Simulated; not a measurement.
Computed with DFT PBE, scalar-relativistic, plane waves, PAW. Plane waves to 420 eV, an 8×8×4 mesh through Γ for the 8-atom cell and 0.02 eV Gaussian smearing; no spin polarisation.

Formation energies are uncorrected and count from the elements' standard states at the same level.

**Question.** Give a relaxed trial structure of a tetragonal wide-gap insulator that holds Al and 2 more elements, with a gap near 3.2 eV, a formation energy near −1.12 eV/atom and a density near 3.92 g/cm³, in a cell of 8 atoms.

**Answer.** Al₃GaN₄, space group P-4m2 (No. 115). Around Al on a site of symmetry 2mm lie 4 N at 1.90–1.91 Å; Al on a site of symmetry -4m2 has 4 N at 1.91 Å; around Ga lie 4 N at 1.96 Å; N on its first site is surrounded by 2 Al at 1.90 Å and 2 Ga at 1.96 Å; 1 more site not described.

```xyz
8
Lattice="3.1420 0.0000 0.0000 0.0000 3.1420 0.0000 0.0000 0.0000 8.8600" Properties=species:S:1:pos:R:3 pbc="T T T"
Al    1.5710    1.5710    2.2520
Al    0.0000    0.0000    4.4300
Al    1.5710    1.5710    6.6080
Ga    0.0000    0.0000    0.0000
N     1.5710    0.0000    1.1765
N     0.0000    1.5710    3.3400
N     1.5710    0.0000    5.5200
N     0.0000    1.5710    7.6835
```

| Property | Result |
| --- | --- |
| Volume per atom | 10.93 Å³ |
| Density | 3.92 g/cm³ |
| Formation energy | −1.117 eV/atom |
| Gap on the 8×8×4 mesh of the 8-atom cell | 3.21 eV |

The structure comes from a generated guess, relaxed at this level; another structure or a mixture of phases may lie lower. The answer needn't be unique; the calculation gave this one.

Kohn–Sham gaps at this level usually fall short of measured ones. A structure relaxed within its symmetry needn't be a true minimum.

Wall-clock times with 8 atoms in the input, where recorded: PBE single point, 6.6 s; PBE cell relaxation (2 runs), 35 to 47 s each. They ran on one thread of Intel Xeon at 2.7 GHz. Launch command: `dft run input.yaml --threads 1 --pin off --max-ram 2560MiB --backend cpu --events-out ev --progress --plain --runs-dir out`. Each time covers all that its run computed. The hosts were shared with other jobs. The program was a development build.
